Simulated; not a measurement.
A relaxed cell of Lu₅F₃ is given with its symmetry left out. The cell was found from a proposed guess, not taken from experiment.

These are results of DFT PBE, scalar-relativistic, plane waves, PAW, not measurements. Cutoff 420 eV, Γ-centred mesh, Gaussian smearing, no spin polarisation.

```
Lu F
1.0
     1.71840    0.99212   18.71160
    -1.71840    0.99212   18.71160
     0.00000   -1.98423   18.71160
Lu F
5 3
Cartesian
  0.0000 0.0000 21.4992
  0.0000 0.0000 34.6356
  0.0000 0.0000 10.9890
  0.0000 0.0000 45.1458
  0.0000 0.0000 0.0000
  0.0000 0.0000 4.0784
  0.0000 0.0000 52.0564
  0.0000 0.0000 28.0674
```

The zero of energy is the elements' standard structures at the same level (F₂ as a molecule); no fitted shifts are applied.

(1) Find its symmetry and describe it.

(2) What is its formation energy per atom?

(3) Is it a metal?

Results:

(1) R-3m (No. 166). Conventional cell: a = 3.437 Å, c = 56.135 Å. Lu on a site of symmetry 3m has 3 F at 2.37 Å and 9 Lu at 3.42–3.44 Å; Lu on a second site of symmetry 3m is surrounded by 3 F at 2.57 Å; Lu on a site of symmetry -3m is surrounded by 12 Lu at 3.42–3.44 Å and 2 F at 4.08 Å; F on a site of symmetry 3m has 3 Lu at 2.37 Å, 6 F at 3.44 Å and 7 Lu at 4.08–4.17 Å; 1 more site not described.

(2) −1.43 eV/atom. It lies below the elements, which doesn't yet make it stable against other compounds or structures.

(3) Yes, bands cross the Fermi level on the 12×12×12 mesh.

The last run used a 12×12×12 mesh for its 8-atom cell and Gaussian smearing of 0.10 eV. A structure relaxed within its symmetry needn't be a true minimum.

Timing: of two of the runs behind this (PBE cell relaxation; inputs of 8 atoms), the shorter took 5.1 min of wall time and the longer 9.3 min, on 1 to 4 threads of AMD EPYC 7R43 (Zen 3). Launch command of the longer: `dft run input.yaml --threads 1 --pin off --max-ram 2560MiB --backend cpu --events-out ev --progress --plain --runs-dir out`. The hosts were shared, and the program was a development build.
